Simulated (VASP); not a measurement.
Crystal: NaCrO2.

```
Na Cr O
1.0
     1.49906    0.86548    5.44216
    -1.49906    0.86548    5.44216
     0.00000   -1.73096    5.44216
Na Cr O
1 1 2
Direct
  0.50000 0.50000 0.50000
  0.00000 0.00000 0.00000
  0.26670 0.26670 0.26670
  0.73330 0.73330 0.73330
```

The cell was built by a generator and isn't the measured one.

| Quantity | Value |
| --- | --- |
| Program | VASP 6.6.1 |
| Task | relaxation of cell and atoms |
| Functional | PBE |
| Dispersion | TS-HI |
| Potentials or basis | VASP PAW PBE potentials, release 64 (Na_pv, Cr_pv, O) |
| Cutoff | 600 eV |
| k mesh | 7 × 7 × 7 |
| Occupations | fermi-dirac, width 0.05 eV |
| Spin | collinear spin, ferromagnetic start |
| Starting moments | [0.0, 3.0, 0.0, 0.0] μB |

At the start: pressure -4.1 GPa; volume 10.59 Å³/atom.

Where does the relaxation end?

Over 10 steps the energy falls by 11.8 meV/atom and the volume is 10.29 Å³/atom (-2.8 %); space group R-3m (No. 166, to 0.05 Å); moment 3.00 μB per cell.

Step by step:
```tsv
step	energy change (eV)	largest force (eV/Å)	pressure (GPa)	volume (Å³)
1	0.0000	0.4894	-4.05	42.36
2	-0.0342	0.2637	3.00	40.74
3	-0.0371	0.0886	1.32	41.09
4	-0.0464	0.0517	-0.13	41.33
5	-0.0469	0.0415	-0.49	41.39
6	-0.0471	0.0404	-0.03	41.23
7	-0.0471	0.0404	0.09	41.17
8	-0.0471	0.0401	0.18	41.16
9	-0.0471	0.0401	0.09	41.17
10	-0.0472	0.0001	-0.04	41.17
```

Final structure:
```
Na Cr O
1.0
     1.50659    0.86983    5.23617
    -1.50659    0.86983    5.23617
     0.00000   -1.73966    5.23617
Na Cr O
1 1 2
Direct
  0.50000 0.50000 0.50000
  0.00000 0.00000 0.00000
  0.26744 0.26744 0.26744
  0.73256 0.73256 0.73256
```

Caveat: a cell with one magnetic atom can't hold antiferromagnetic order, which such compounds often take.

Timing: the VASP run behind this (4 atoms in its input) took 29 min (wall time) on one MPI rank of Intel Xeon 6975P-C (Granite Rapids). Launch command: `mpirun -np 1 vasp_std > vasp.out`. The host was shared with other jobs, which can slow a run.
